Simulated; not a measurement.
TiAs, 2 atoms in the cell. Symmetry: P4/mmm, No. 123, tetragonal system. The conventional cell has a = 3.586 Å, b = 3.586 Å, c = 2.809 Å, α = 90.00°, β = 90.00°, γ = 90.00°. Ti (site symmetry 4/mmm) has 4 As at 2.54 Å and 2 Ti at 2.81 Å as nearest neighbours. As (site symmetry 4/mmm) has 4 Ti at 2.54 Å and 2 As at 2.81 Å as nearest neighbours. The cell was built by a generator and needn't be a form met in nature.

| Quantity | Value |
| --- | --- |
| Program | unnamed code |
| Task | relaxation of cell and atoms |
| Functional | PBEsol |
| Dispersion | D3(BJ) |
| Potentials or basis | built-in PAW |
| Cutoff | 420 eV (not typed: the program's choice for these potentials) |
| k mesh | 8 × 8 × 9 |
| Occupations | fermi-dirac, width 0.05 eV |
| Spin | no spin polarisation |

Potentials or basis: built-in PAW.

Command:

```sh
$ dft run input.yaml --threads 2 --pin off --max-ram 5632MiB --backend cpu --events-out ev --progress --plain --runs-dir out
```

Hardware: 2 threads of Arm Neoverse V1 (shared host).

Problem. How long does it take, and how much memory?

Solution. Run time: 8.6 s on 2 threads of Arm Neoverse V1, with other jobs on the host, peak memory 0.36 GiB. Counts: scf iterations 31, plane waves 685, k points 75, bands 18, ion steps 5.
